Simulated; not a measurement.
Space group Immm (No. 71). a = 3.178 Å, b = 3.387 Å, c = 14.246 Å, α = 90.00°, β = 90.00°, γ = 90.00°
| atom | site | symmetry | x | y | z |
| --- | --- | --- | --- | --- | --- |
| Zr | 2b | mmm | 0.5000 | 0.0000 | 0.0000 |
| Nb | 4i | mm2 | 0.0000 | 0.0000 | 0.8139 |
| B | 4j | mm2 | 0.5000 | 0.0000 | 0.5657 |
| B | 4i | mm2 | 0.0000 | 0.0000 | 0.6339 |

Equation of state of this ZrNb$_{2}$B$_{4}$ structure (not necessarily the ground state), with shape and atoms relaxed at each volume where symmetry leaves them free. It has no gap at any of these volumes. Method: DFT PBE, scalar-relativistic, plane waves, PAW.

Plane waves to 420 eV, a k mesh through Γ of 14×14×14 on the computed 7-atom cell and Gaussian smearing (0.10 eV); no spin polarisation.

```csv
V (Å³/atom),E − E(largest V) (meV/atom),P (GPa)
9.637,80.54,41.85
9.966,8.35,28.89
10.294,-39.19,17.77
10.623,-65.57,8.21
10.952,-73.76,0.00
11.280,-66.32,-7.06
11.609,-45.46,-13.12
12.047,0.00,-19.88
```

Problem. Fit a third-order Birch–Murnaghan equation, E = E0 + (9V0B0/16)·[(x − 1)³B0' + (x − 1)²(6 − 4x)] with x = (V0/V)^(2/3), to E(V).

Solution. V0 = 10.95 Å³/atom, B0 = 253 GPa, B0' = 4.0.

The cell was found from a proposed guess, not taken from experiment.

Of two of the runs behind this (PBE cell relaxation; inputs of 7 atoms), the shorter took 50 s of wall time and the longer 5.4 min, on one thread of Intel Xeon Platinum 8488C (Sapphire Rapids). Launch command: `dft run input.yaml --threads 1 --pin off --max-ram 2560MiB --backend cpu --events-out ev --progress --plain --runs-dir out`. The hosts were shared with other jobs. The program was a development build.
